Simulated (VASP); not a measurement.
A run of VASP 6.6.1:

The input INCAR:

```
ALGO = Normal ; EDIFF = 1E-6
ENCUT = 520 ; GGA = PE
ISIF = 2 ; ISMEAR = -1
LASPH = T ; LCHARG = F
LREAL = F ; LWAVE = F
NBANDS = 12 ; NELM = 100
PREC = Accurate ; SIGMA = 0.02
```

File KPOINTS:

```
k-points
0
Gamma
  6 6 6
```

File POSCAR:

```
CsH
1.0
   -0.1017095823      3.4951746506      3.4951746506
    3.4951746506     -0.1017095823      3.4951746506
    3.3934650683      3.3934650683      0.0000000000
Cs H
1 1
Direct
   -0.0060244774     -0.0060244774      0.0060244774
    0.2560244774      0.2560244774      0.2439755226
```

Potentials or basis: VASP PAW PBE potentials, release 64 (Cs_sv, H).

Launch:

```sh
$ cat potpaw_PBE.64/Cs_sv/POTCAR potpaw_PBE.64/H/POTCAR > POTCAR
$ mpirun -np 1 vasp_std > vasp.out
```

Hardware: 1 thread of AMD EPYC 9R45 96-Core Processor (Zen 5) (shared host).

Question: How long does it take, and how much memory?

Answer: Wall time 27 s on 1 thread of AMD EPYC 9R45 96-Core Processor (Zen 5), with other jobs on the host, peak memory 0.21 GiB. Counts: scf iterations 14, k points 46.
